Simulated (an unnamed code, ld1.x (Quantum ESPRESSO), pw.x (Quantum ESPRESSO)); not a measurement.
gold (Au): does the PAW potential hold in the solid?

ld1.x (Quantum ESPRESSO) 7.5 input, shortened:

```
&input
   title='Au', zed=79., rel=1, dft='PBE', iswitch=3,
   config='[Xe] 4f14 5d10 6s1 6p0'
 /
 &inputp
   pseudotype=3, lpaw=.true., tm=.true., lloc=-1, rcloc=2.40,
   nlcc=.true., new_core_ps=.true., rcore=1.60,
   which_augfun='PSQ', rmatch_augfun_nc=.true.
 /
6
6S  1  0   1.00   0.00  2.00  2.30  0.0
6S  1  0   0.00   0.65  2.00  2.30  0.0
6P  2  1   0.00   0.00  3.20  3.40  0.0
6P  2  1   0.00   0.35  3.20  3.40  0.0
5D  3  2  10.00   0.00  1.85  2.05  0.0
5D  3  2   0.00   0.25  1.85  2.05  0.0
 &test
   configts(1)='5d10 6s1 6p0'
 /
```

Atomic tests: cutoffs needed: 30 Ry and 45 Ry (the cutoffs (Ry, on a coarse ladder) from which the occupation-weighted sum of valence levels, in a spherical-Bessel basis at the reference potential, stays within 10 and 1 mRy of its value at 400 Ry); ghost test: no extra level below or beside the all-electron valence levels (s, p, d, f tested) (spherical-Bessel basis up to 400 Ry, 20 bohr box); largest excitation error: -636 meV (all-electron minus pseudo) for 5d7 6s0 6p0, out of 7 test configurations.

Crystal test: bcc Au in pw.x 7.5, no spin, 14³ k-points, Fermi–Dirac smearing 0.01 Ry, cutoffs 55/440 Ry. The reference is all-electron LAPW (unnamed code) with the same functional, mesh and smearing; V0 and B0 come from Birch–Murnaghan fits to the pressures at five volumes. Errors are pseudo minus all-electron; Δ is the rms difference of the E(V) curves that follow from these fits, minima aligned, over ±6 % about the mean V0. Mesh and smearing are coarse, so the numbers serve the comparison and aren't converged zero-temperature values; the lattice is a test structure that the element need not adopt.

All-electron: a0 = 3.303 Å (V0 = 18.01 Å³/atom), B0 = 136.2 GPa.

Question: How far does the potential miss the all-electron equation of state?

Answer: mean pressure error (GPa): +1.38; a0 (Å): 3.313; a0 error (%): +0.32; B0 error (%): +0.3; Δ (meV/atom): 5.2. The largest radius (3.40 bohr) exceeds half the bond length (2.70 bohr), so the spheres overlap, which is one possible source of error among others.

```
V (Å³/atom)  P all-electron (GPa)  P pseudo (GPa)
     17.106                  8.24           10.10
     17.556                  3.80            5.37
     18.006                  0.07            1.40
     18.456                 -3.07           -1.92
     18.906                 -5.69           -4.71
```

Question: At the middle volume, how do free energy and pressure move when the wave cutoff is lowered (ecutrho held at 440 Ry)?

Answer:

```csv
cutoff (Ry),shift of F (meV/atom),shift of P (GPa)
25,+135.6,-8.30
33,+63.2,-1.06
44,+3.4,-0.26
```

The run at the middle volume (104 k-points, 9 iterations) took about 13 s on one core of a shared host (Neoverse-V2, 96 threads, 371 GiB, load 10).
